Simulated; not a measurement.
# Zn2CdSe3 (P3m1) at 2 levels of theory

One geometry, relaxed with PBE; plane waves with PAW potentials, scalar-relativistic. No spin polarisation. Gaps are the least over mesh and band path; pressure is positive in compression.

```
Zn Cd Se
1.0
     4.14642    0.00000    0.00000
    -2.07321    3.59090    0.00000
     0.00000    0.00000   20.59477
Zn Cd Se
4 2 6
Direct
  0.66667 0.33333 0.15537
  0.66667 0.33333 0.83721
  0.33333 0.66667 0.67796
  0.33333 0.66667 0.99649
  0.66667 0.33333 0.50988
  0.33333 0.66667 0.32798
  0.66667 0.33333 0.27575
  0.66667 0.33333 0.63958
  0.66667 0.33333 0.95808
  0.33333 0.66667 0.11735
  0.33333 0.66667 0.45723
  0.33333 0.66667 0.79885
```

| level | cutoff (eV) | k mesh | gap (eV) | pressure (GPa) |
| --- | --- | --- | --- | --- |
| PBE | 420 | 12×12×2 | 0.67 | 0.0 |

Task: What comes out on the same cell with LDA?

Result:
| level | cutoff (eV) | k mesh | gap (eV) | pressure (GPa) |
| --- | --- | --- | --- | --- |
| LDA | 420 | 12×12×2 | 0.41 | -4.8 |

The cell was found from a structure generator's guess, not taken from experiment.

Wall times with 12 atoms in the input, where recorded: PBE cell relaxation, 3.7 min; LDA single point, 6.6 min; PBE single point, 6.7 min. They ran on one thread of Intel Xeon 6975P-C (Granite Rapids). This isn't a like-for-like benchmark. The hosts were shared with other jobs. The program was a development build.
